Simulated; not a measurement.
Computed with an electronic-structure code, DFT PBE, scalar-relativistic, plane waves, PAW. All cells share a 420 eV cutoff and Γ-centred k meshes spaced at most about 0.3 Å⁻¹ (2π included). No spin polarisation in the final relaxations.

All energies are static (0 K, no zero-point motion).

Two relaxed structures of Al5InN6:

A.

```yaml
crystal:
  lattice:
    - [2.95222, 0.00000, 0.00000]
    - [-1.47611, 2.55670, 0.00000]
    - [0.00000, 0.00000, 14.59890]
  atoms:
    - { symbol: Al, position: [0.00000, 0.00000, 0.00000] }
    - { symbol: Al, position: [0.33333, 0.66667, 0.83960] }
    - { symbol: Al, position: [0.66667, 0.33333, 0.67898] }
    - { symbol: Al, position: [0.33333, 0.66667, 0.32102] }
    - { symbol: Al, position: [0.66667, 0.33333, 0.16040] }
    - { symbol: In, position: [0.00000, 0.00000, 0.50000] }
    - { symbol: N, position: [0.66667, 0.33333, 0.91982] }
    - { symbol: N, position: [0.00000, 0.00000, 0.75953] }
    - { symbol: N, position: [0.33333, 0.66667, 0.60263] }
    - { symbol: N, position: [0.66667, 0.33333, 0.39737] }
    - { symbol: N, position: [0.00000, 0.00000, 0.24047] }
    - { symbol: N, position: [0.33333, 0.66667, 0.08018] }
```

B.

```yaml
crystal:
  lattice:
    - [3.18478, 0.00000, 0.00000]
    - [0.00000, 3.18478, 0.00000]
    - [0.00000, 0.00000, 13.54596]
  atoms:
    - { symbol: Al, position: [0.00000, 0.00000, 0.84165] }
    - { symbol: Al, position: [0.50000, 0.50000, 0.00000] }
    - { symbol: Al, position: [0.00000, 0.00000, 0.15835] }
    - { symbol: Al, position: [0.50000, 0.50000, 0.31691] }
    - { symbol: Al, position: [0.50000, 0.50000, 0.68309] }
    - { symbol: In, position: [0.00000, 0.00000, 0.50000] }
    - { symbol: N, position: [0.50000, 0.00000, 0.07917] }
    - { symbol: N, position: [0.00000, 0.50000, 0.23755] }
    - { symbol: N, position: [0.50000, 0.00000, 0.39420] }
    - { symbol: N, position: [0.00000, 0.50000, 0.60580] }
    - { symbol: N, position: [0.50000, 0.00000, 0.76245] }
    - { symbol: N, position: [0.00000, 0.50000, 0.92083] }
```

Question: Which would you expect to be lower, and how large is the difference?

Answer: B is lower, by 214 meV/atom. A has Al and In ordered on rock salt sites, space group P-3m1 (No. 164), 9.2 Å³/atom and a gap of 2.82 eV on its mesh; B has Al and In ordered on zinc blende sites, space group P-4m2 (No. 115), 11.4 Å³/atom and a gap of 2.18 eV. Counting N atoms around Al and In (those within 1.25 times the shortest such distance or 1.15 times the sum of covalent radii), A has Al 6, In 6 and B has Al 4, In 4. The lower one is the more open, so pressure narrows the difference. In A, Al on a site of symmetry -3m is surrounded by 6 N at 2.07 Å; In has 6 N at 2.27 Å; N on its first site has 6 Al at 2.07 Å; 4 more sites not described. In B, around Al on a site of symmetry 2mm lie 4 N at 1.92 Å; around In lie 4 N at 2.14 Å; N on its first site has 4 Al at 1.92 Å; 4 more sites not described. Both come from invented guesses.

Kohn–Sham gaps at this level usually fall short of measured ones. Cells relaxed within their symmetry can be saddle points.

Of two of the runs behind this (PBE cell relaxation; inputs of 12 atoms), the shorter took 50 s of wall time and the longer 77 s, on one thread of Arm Neoverse V1. Launch command: `dft run input.yaml --threads 1 --pin off --max-ram 2560MiB --backend cpu --events-out ev --progress --plain --runs-dir out`. The hosts were shared, and the program was a development build.
